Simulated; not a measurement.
Energy ranking of Hg3GeO structures

These are results of an electronic-structure code, DFT PBE, scalar-relativistic, plane waves, PAW, not measurements. All cells share a 420 eV cutoff and Γ-centred k meshes spaced at most about 0.3 Å⁻¹ (about 0.25 or finer for metals, 2π included). No spin polarisation.

The zero of energy is the elements' standard structures at the same level (O₂ as a molecule); no fitted shifts are applied. The references include crystalline Hg.

Temperature and zero-point effects are left out. Only the structures computed here compete, so a lower one can exist. Weakly bound directions are ill-defined at this level, which has no dispersion term (P4/mmm), and this can change margins and order among such cells. These runs have no spin–orbit coupling, which can matter for Hg.

Invented guesses were relaxed alike, and ends that match in structure were merged. ΔE counts from the first row. Coordination counts Ge or Hg atoms around O (for each partner element, those within 1.25 times its shortest distance or 1.15 times the sum of covalent radii, where it is the nearest in units of that sum or under 1.3; the shortest distance is added where it is long for a bond).

| # | reached from | type and space group | atoms | Å³/atom | coordination | ΔE (meV/atom) | gap on mesh (eV) |
| --- | --- | --- | --- | --- | --- | --- | --- |
| 1 | random cell | P4/mmm (No. 123) | 5 | 21.7 | O 4 from 2.2 Å | 0 | 0.00 |
| 2 | random cell | Immm (No. 71) | 5 | 24.0 | O 2 | 57 | 0.00 |
| 3 | random cell | P6/mmm (No. 191) | 5 | 25.3 | O 2 | 75 | 0.00 |

The lowest: Space group P4/mmm (No. 123), tetragonal, a = 3.141 Å, c = 11.006 Å. Ge is surrounded by 4 O at 2.22 Å and 2 Hg at 2.88 Å; Hg on a site of symmetry 4mm is surrounded by 1 Ge at 2.88 Å, 4 Hg at 3.14 Å, 4 Hg at 3.44 Å and 4 O at 3.64 Å; Hg on a site of symmetry 4/mmm is surrounded by 4 Hg at 3.14 Å and 8 Hg at 3.44 Å; around O lie 4 Ge at 2.22 Å, 4 O at 3.14 Å and 8 Hg at 3.64 Å. Its energy over the elements is −0.23 eV/atom. It lies below the elements, which doesn't yet make it stable against other compounds or structures. An observed structure of this formula, if there is one, may be missing.

```cif
data_structure
_symmetry_space_group_name_H-M 'P4/mmm'
_symmetry_Int_Tables_number 123
_cell_length_a 3.1413
_cell_length_b 3.1413
_cell_length_c 11.0059
_cell_angle_alpha 90.000
_cell_angle_beta 90.000
_cell_angle_gamma 90.000
_cell_volume 108.60
loop_
_atom_site_label
_atom_site_type_symbol
_atom_site_symmetry_multiplicity
_atom_site_Wyckoff_symbol
_atom_site_fract_x
_atom_site_fract_y
_atom_site_fract_z
_atom_site_occupancy
Ge1 Ge 1 b 0.00000 0.00000 0.50000 1
Hg1 Hg 2 g 0.00000 0.00000 0.76176 1
Hg2 Hg 1 c 0.50000 0.50000 0.00000 1
O1 O 1 d 0.50000 0.50000 0.50000 1
```

The second: Space group Immm (No. 71), orthorhombic, a = 3.810 Å, b = 5.645 Å, c = 11.160 Å. Ge has 2 O at 1.91 Å and 4 Hg at 2.82–2.98 Å; Hg on a site of symmetry mmm is surrounded by 2 Ge at 2.82 Å and 4 Hg at 3.23 Å; Hg on a site of symmetry mm2 has 1 Ge at 2.98 Å and 2 Hg at 3.23 Å; O is surrounded by 2 Ge at 1.91 Å. Counting Ge or Hg atoms around O, the first has O 4 from 2.2 Å and the second has O 2. Cells relaxed within their symmetry can be saddle points.

```yaml
crystal:
  lattice:
    - [-1.90513, 2.82260, 5.57989]
    - [1.90513, -2.82260, 5.57989]
    - [1.90513, 2.82260, -5.57989]
  atoms:
    - { symbol: Ge, position: [0.50000, 0.50000, 0.00000] }
    - { symbol: Hg, position: [0.00000, 0.50000, 0.50000] }
    - { symbol: Hg, position: [0.23338, 0.23338, 0.00000] }
    - { symbol: Hg, position: [0.76662, 0.76662, 0.00000] }
    - { symbol: O, position: [0.50000, 0.00000, 0.50000] }
```

Some types were kept out of the candidates beforehand, so the set may lack a known form.
